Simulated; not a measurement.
# CaCd₂As₂, a known structure type with other elements, at an estimated volume

```
CELL_PARAMETERS angstrom
2.23031 3.86302 0.00000
-2.23031 3.86302 0.00000
0.00000 0.00000 7.28918
ATOMIC_POSITIONS crystal
Cd 0.33330 0.33340 0.62970
Cd 0.66670 0.66660 0.37030
As 0.33330 0.33340 0.23870
As 0.66670 0.66660 0.76130
Ca 0.00000 0.00000 0.00000
```

Single point with PBE, no spin polarisation. Cutoff 420 eV, PAW datasets, 7×7×4 Γ-centred k mesh, methfessel-paxton filling (width 0.1532 eV).

(1) Is there a gap, and of what kind?

(2) What is the character of the valence top and the conduction bottom?

(3) Which element gives electrons and which takes them?

(4) Is it stable against the elements?

(5) What do density and ELF say about some of the short contacts?

Origin: a known structure type with other elements, at an estimated volume, so it need not be a known compound. Caveats: wide smearing; the gap is not wide against the smearing.

Answers

(1) The gap is 0.15 eV, direct at the points sampled.

(2) Within 0.7 eV of the edges, the states project mainly on As p (90 %) below the gap and on Cd s (46 %) and As s (19 %) above it.

(3) Bader charges in e: Ca +1.41, Cd +0.42, As -1.12. In the mean Ca gives up most and As takes most.

(4) -0.60 eV an atom against the elements' usual phases (free molecules for gases, crystals otherwise, with no correction for O₂ or N₂), so it is bound against them; other compounds may still compete. Relaxing would lower it.

(5) Cd–As at 2.75 Å: least valence density 0.31 e/Å³ and ELF 0.28 there. As–Ca at 3.11 Å: least valence density 0.12 e/Å³ and ELF 0.12 there, a closed-shell (ionic or weak) contact. Cd–Cd at 3.19 Å: least valence density 0.13 e/Å³ and ELF 0.16 there. Both are smooth PAW fields, read partly inside the augmentation spheres.

Cost: the run behind this (5 atoms in its input) took 50 s of wall time on one thread (processor not recorded). The program was a development build.
